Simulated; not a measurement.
Input deck for the program, then the block of the output on the nuclei.

The cell is a refined structure from the COD, relaxed with PBE at fixed cell and then changed (z compressed by 2 %, ions relaxed).

```yaml
crystal:
  lattice:
    - [5.5769, 0.0, 0.0]
    - [0.0, 4.8986, 0.0]
    - [-2.8900489352, 0.0, 4.7742241202]
  atoms:
    - { symbol: W, position: [0.2304166797, 0.9933542116, 0.0144177776], spin: 2.0 }
    - { symbol: W, position: [0.7695833203, 0.4933542116, 0.4855822224], spin: 2.0 }
    - { symbol: W, position: [0.7695833203, 0.0066457884, 0.9855822224], spin: 2.0 }
    - { symbol: W, position: [0.2304166797, 0.5066457884, 0.5144177776], spin: 2.0 }
    - { symbol: O, position: [0.1134801971, 0.2199921289, 0.2350891357] }
    - { symbol: O, position: [0.8865198029, 0.7199921289, 0.2649108643] }
    - { symbol: O, position: [0.8865198029, 0.7800078711, 0.7649108643] }
    - { symbol: O, position: [0.1134801971, 0.2800078711, 0.7350891357] }
    - { symbol: O, position: [0.3906271901, 0.6983192212, 0.2974874181] }
    - { symbol: O, position: [0.6093728099, 0.1983192212, 0.2025125819] }
    - { symbol: O, position: [0.6093728099, 0.3016807788, 0.7025125819] }
    - { symbol: O, position: [0.3906271901, 0.8016807788, 0.7974874181] }
magnetization:
  spin_polarized: true
kpoints:
  mp_grid: { grid: [8, 8, 8] }
scf:
  occupations: { method: fermi_dirac, width: 0.05 }
hamiltonian:
  xc: pbe
  pseudopotentials: { kind: paw }
output:
  forces: true
  stress: true
  populations: true
  efg: { quadrupole_moments_barn: { O: -0.02558 }, contact_densities: true }
  write_density: true
  write_potential: true
  elf: true
  volumetric_format: npy
relax:
  f_tol: 0.02
  max_steps: 60
```

```sh
dft run input.yaml --threads 4 --pin off --max-ram 8192MiB --backend cpu --events-out ev --progress --plain --runs-dir out
```

The run relaxes the ions first, and the block belongs to the relaxed positions.

Of the output, the block on the nuclei alone is shown; the set-up, the SCF iterations, energies, forces and stress are cut. One atom of each set with nearly equal values is shown.

```
--- PAW observables at the nuclei: V_zz in 10²¹ V/m², potentials from the cell's mean, atoms counted from 1 ---
  atom   1  W  V_zz =    +8.034290   η = 0.8461   by run symmetry: allowed
            electrostatic potential = -14809.330485 V   contact ρ = 8822005.217095 e/Å³   contact ρ_s (e/Å³): all electrons +0.000005, valence +0.000003
  atom   5  O  V_zz =    +3.048711   η = 0.6333   by run symmetry: allowed   C_q = -1.8857 MHz
            electrostatic potential = -630.206959 V   contact ρ = 2156.518518 e/Å³   contact ρ_s (e/Å³): all electrons -0.000002, valence -0.000002
  atom   9  O  V_zz =    -2.627947   η = 0.5738   by run symmetry: allowed   C_q = +1.6254 MHz
            electrostatic potential = -630.543735 V   contact ρ = 2156.245972 e/Å³   contact ρ_s (e/Å³): all electrons +0.000002, valence +0.000003
```

The relaxation (5 steps) took 3.2 min of wall time (13 min of CPU time) and 2.5 GiB at its peak, on 4 threads of Arm Neoverse V2 (aarch64; 8 cores open to the job, memory cap 8.0 GiB, no GPU), a shared host with a load of 0.4 a core.

The run finds no gap above 0.1 eV (a metal, or nearly one), so the gradients can move by 10 % or more with the k-mesh. Without spin–orbit coupling the gradients at and beside W can be off by some per cent, at some sites by more. At this changed cell the PBE pressure is 12 GPa. The start moments die out, and the run ends without spin.
